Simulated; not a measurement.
WO₃ at a changed volume: Field gradients at the nuclei

The cell is a COD entry, relaxed with PBE at fixed cell and then changed (volume scaled by 0.96).

Space group P2_1/c (No. 14); a = 5.1899, b = 5.0587, c = 7.5466 Å, β = 92.05°.

```csv
site,Wyckoff,site symmetry,x,y,z
W,4e,1,0.2550,0.2630,0.2863
O5,4e,1,0.9584,0.0443,0.2083
O9,4e,1,0.4494,0.9542,0.2084
O13,4e,1,0.2519,0.3343,0.0077
```

One atom of each set is listed.

The numbers come from a DFT calculation (PBE, plane waves and PAW (field gradients read without the response of the frozen cores, which leaves them typically 4 to 6 % off), scalar-relativistic, 420 eV cutoff, Γ-centred 4×4×3 k-points, Fermi–Dirac smearing 0.02 eV).

Conventions: |V_zz| ≥ |V_yy| ≥ |V_xx|, η = (V_xx − V_yy)/V_zz, C_Q = eQV_zz/h. ν_Q = 3|C_Q|/[2I(2I − 1)].

¹⁷O: I = 5/2, Q = -25.58 mb. Nuclear quadrupole moments: year-2017 set (Pyykkö).

Task: Which values are expected at the nuclei?

Result: 

| site | atoms | first shell | C_Q (MHz) | η | ν_Q (MHz) |
| --- | --- | --- | --- | --- | --- |
| O5 | 4 | 2 W at 1.80–1.97 Å, angle 156° | -2.20 | 0.46 | 0.330 |
| O9 | 4 | 2 W at 1.81–1.96 Å, angle 150° | -2.51 | 0.13 | 0.377 |
| O13 | 4 | 2 W at 1.74–2.13 Å, angle 154° | -1.49 | 0.23 | 0.223 |

At O5 V_zz points along the shorter of its two bonds, to W (within 9°).

W has no stable isotope with a ground-state quadrupole moment in the table, so these sites are left out.

Without spin–orbit coupling the gradients at and beside W can be off by some per cent, at some sites by more. At this changed cell the PBE pressure is 16 GPa. The atoms aren't relaxed in the changed cell (largest force 1.0 eV/Å).

The run behind this (16 atoms in its input) took 15 s (wall time) on one thread of AMD EPYC 9R14 (Zen 4), with a peak memory of 0.58 GiB. Launch command: `dft run input.yaml --threads 1 --pin off --max-ram 3072MiB --backend cpu --events-out ev --progress --plain --runs-dir out`. The host was shared, so the time is rough. The program was a development build.
